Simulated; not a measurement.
# LuH2 (fluorite): other levels of theory at one geometry

One table from this session's results is given with a row withheld; the runs are named, their logs left out.

Computed with an electronic-structure code (DFT at several levels, plane waves, PAW, unless a step's input says otherwise).

1 further run of the same task is left out (it didn't finish).

### The starting structure

The structure is cubic, space group Fm-3m (No. 225). The conventional cell has a = 5.019 Å, b = 5.019 Å, c = 5.019 Å, α = 90.00°, β = 90.00°, γ = 90.00°. Around Lu (site symmetry m-3m) lie 8 H at 2.17 Å. H (site symmetry -43m) has 4 Lu at 2.17 Å as nearest neighbours.

Coordinates:

```cif
data_structure
_symmetry_space_group_name_H-M 'P 1'
_symmetry_Int_Tables_number 1
_cell_length_a 3.5493
_cell_length_b 3.5493
_cell_length_c 3.5493
_cell_angle_alpha 60.000
_cell_angle_beta 60.000
_cell_angle_gamma 60.000
_cell_volume 31.62
loop_
_atom_site_label
_atom_site_type_symbol
_atom_site_fract_x
_atom_site_fract_y
_atom_site_fract_z
_atom_site_occupancy
Lu1 Lu 0.00000 0.00000 0.00000 1
H1 H 0.25000 0.25000 0.25000 1
H2 H 0.75000 0.75000 0.75000 1
```

An earlier run at PBE left this cell at 10.539 Å³/atom and 0.00 GPa (12×12×12 mesh), a metal on this mesh.

Levels to run: PBE+SOC; r²SCAN; PBEsol; LDA. Hardware: 2 threads of Arm Neoverse V2, shared host.

Set-up of the first run:

Contents of input.yaml:

```yaml
crystal:
  lattice:
    - [0.0, 2.5097480264, 2.5097480264]
    - [2.5097480264, 0.0, 2.5097480264]
    - [2.5097480264, 2.5097480264, 0.0]
  atoms:
    - { symbol: Lu, position: [0.0, 0.0, 0.0] }
    - { symbol: H, position: [0.25, 0.25, 0.25] }
    - { symbol: H, position: [0.75, 0.75, 0.75] }
basis:
  ecutwfc: 420
  ecutrho_ratio: 4
kpoints:
  mp_grid: { grid: [12, 12, 12] }
hamiltonian:
  xc: pbe
scf:
  occupations: { method: gaussian, width: 0.05 }
output:
  forces: true
  stress: true
  eigenvalues: true
  populations: true
  hubbard: { sites: [{ species: Lu, l: f }] }
  dos: { projected: true, de: 0.02 }
  write_density: true
  write_potential: true
  elf: true
  volumetric_format: npy
magnetization:
  noncollinear: true
  spin_orbit: true
```

The run is started by

```
$ dft run input.yaml --threads 2 --pin off --max-ram 2662MiB --backend cpu --events-out ev --progress --plain --runs-dir out
```

Among the steps run: PBE+SOC; r²SCAN; PBEsol; LDA.

One table of the session follows, with a row left open; its other results are not shown here.

| level | pressure (GPa) |
| --- | --- |
| PBE | 0.0 |
| LDA | -6.1 |
| PBEsol | ? |
| PBE+SOC | -0.4 |
| r²SCAN | -1.5 |

Q: Estimate the row for PBEsol from the others.

As computed: pressure (GPa): -3.4. In the column «pressure (GPa)» it lies between LDA (-6.1) and r²SCAN (-1.5).

The pressure runs from -6.1 GPa (LDA) to 0.0 GPa (PBE); a negative pressure means that level wants a smaller cell, a positive one a larger cell. Total energies of different levels have different zeros and can't be compared.

Wall times with 3 atoms in the input: PBEsol single point, 1.7 s; LDA single point, 1.8 s; r2SCAN single point, 4.5 s; PBE single point, 11 s; PBE single point with spin-orbit coupling, 13 s. They ran on 2 threads of Arm Neoverse V2. The times give a sense of scale, and aren't a controlled comparison. The machines were shared, so the times are rough. The program was a development build.
